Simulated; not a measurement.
## Computed properties of MoAs2

```
Mo As
1.0
     0.00000    3.06741    3.06741
     3.06741    0.00000    3.06741
     3.06741    3.06741    0.00000
Mo As
1 2
Direct
  0.00000 0.00000 0.00000
  0.25000 0.25000 0.25000
  0.75000 0.75000 0.75000
```

Atoms are numbered in the order listed.

The cell was built from the fluorite type and relaxed in the same program, and has space group Fm-3m; it needn't be a known or the stable phase.

Levels of theory: DFT, PBE, all-electron LAPW, scalar-relativistic; DFT, PBE, PAW with the program's default frozen-core files, scalar-relativistic.

For LAPW: a Γ-centred 11×11×11 k mesh, Fermi–Dirac smearing of 0.05 eV, basis error target 1 meV/atom, no spin polarisation. PAW takes a cutoff of 420 eV at this cell. The runs share mesh, smearing and spin set-up. Values come from LAPW unless marked.

- Band gap: none: bands cross the Fermi level, a metal
- Density of states at the Fermi level (0.2 eV bin): 5.97 states/eV per cell
- Löwdin charges (with 0.14 e of the cell spilling out of the atomic basis, so their sizes and signs hang on that basis): Mo1 0.09, As2 0.03 e
- Bader charges (from the PAW run): Mo1 +0.63, As2 -0.32 e
- Volume per atom: 19.24 Å³
- Pressure at this cell: 0.00 GPa

Of two timed runs behind this (inputs of 3 atoms), the shorter took 27 s of wall time and the longer 68 s, on one thread (processor not recorded). Launch command: `dft run input.yaml --threads 1 --pin off --max-ram 3072MiB --backend cpu --events-out ev --progress --plain --runs-dir out`. The program was a development build.
